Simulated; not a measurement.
**CsCoF3: input and output**

input.yaml

```yaml
crystal:
  lattice:
    - [4.22886459, 0.0, 0.0]
    - [0.0, 4.22886459, 0.0]
    - [0.0, 0.0, 4.22886459]
  atoms:
    - { symbol: Cs, position: [0.0, 0.0, 0.0] }
    - { symbol: Co, position: [0.5, 0.5, 0.5] }
    - { symbol: F, position: [0.5, 0.5, 0.0] }
    - { symbol: F, position: [0.0, 0.5, 0.5] }
    - { symbol: F, position: [0.5, 0.0, 0.5] }
  symmetry: { tolerance: 0.0003 }
kpoints:
  mp_grid: { grid: [8, 8, 8], shift: [0, 0, 0] }
  band_path:
    path:
      - [0.0, 0.0, 0.0]
      - [0.0, 0.5, 0.0]
      - [0.5, 0.5, 0.0]
      - [0.0, 0.0, 0.0]
      - [0.5, 0.5, 0.5]
      - [0.0, 0.5, 0.0]
      - [0.5, 0.5, 0.5]
      - [0.5, 0.5, 0.0]
    npoints: 8
magnetization:
  spin_polarized: false
scf:
  occupations: { method: fermi_dirac }
  lower_state_search: "off"
  max_iter: 200
hamiltonian:
  pseudopotentials: { kind: paw }
  xc: r2scan
basis:
  ecutwfc: 500
  fft_grid_basis: typed
output:
  forces: true
  stress: true
  eigenvalues: true
  bader: true
  populations: true
  elf: true
  write_potential: true
  volumetric_format: npy
  dos:
    e_range: [-12, 8]
    de: 0.05
    projected: { site_lists: { Co: [Co], Cs: [Cs], F: [F] } }
checkpoint:
  read: saved_state
```

The run starts from an earlier solution of this cell. 

Excerpt of what it printed:

```
SCF iter   1: F=-13248.8952 eV  Δρ=5.06e-3  dr2=1.79e-3  dr2_τ=6.89e-3
SCF iter   2: F=-13248.8957 eV  Δρ=1.67e-3  dr2=1.19e-3  dr2_τ=9.44e-5
SCF iter   3: F=-13248.8962 eV  Δρ=6.60e-4  dr2=1.34e-4  dr2_τ=2.94e-5
SCF iter   4: F=-13248.8963 eV  Δρ=1.47e-4  dr2=7.14e-6  dr2_τ=1.88e-6
SCF iter   5: F=-13248.8963 eV  Δρ=2.23e-5  dr2=2.48e-7  dr2_τ=4.61e-8
SCF iter   6: F=-13248.8963 eV  Δρ=1.37e-5  dr2=8.88e-8  dr2_τ=5.61e-9
Free energy (F): -13248.8963 eV
Harris-Foulkes:  -13248.8963 eV  (|F-HF|=8.74e-8)
Internal energy: -13248.8000 eV  (E = F + TS)
E sigma→0 (E₀):  -13248.8482 eV
Entropy (-TS):   -0.0963 eV (-19.260 meV/atom)
Fermi energy:    7.3651 eV
--- Stress (GPa, compression-positive) ---
       -5.2679       0.0000       0.0000
        0.0000      -5.2679       0.0000
        0.0000       0.0000      -5.2679
  P = ⅓ Tr σ = -5.2679 GPa (-52.679 kbar)
--- Löwdin populations: 5 sites ---
  site symbol       q [e]
     0     Cs      8.1318
     1     Co     15.7905
     2      F      7.6399
     3      F      7.6399
     4      F      7.6399
  spilling = 0.0034 (of n_electrons = 47.0000)
--- Bader charges: 5 sites ---
  site symbol  charge [e]  shift [e]
     0     Cs      0.9186     0.0000
     1     Co      1.3843     0.0024
     2      F     -0.7676     0.0008
     3      F     -0.7676     0.0008
     4      F     -0.7676     0.0008
```

Origin: a known structure type with other elements, at an estimated volume, so it need not be a known compound. Caveats: no spin polarisation, so a magnetic state may lie lower.

Run time: the run behind this (5 atoms in its input) took 36 s of wall time on one thread (processor not recorded). The program was a development build.
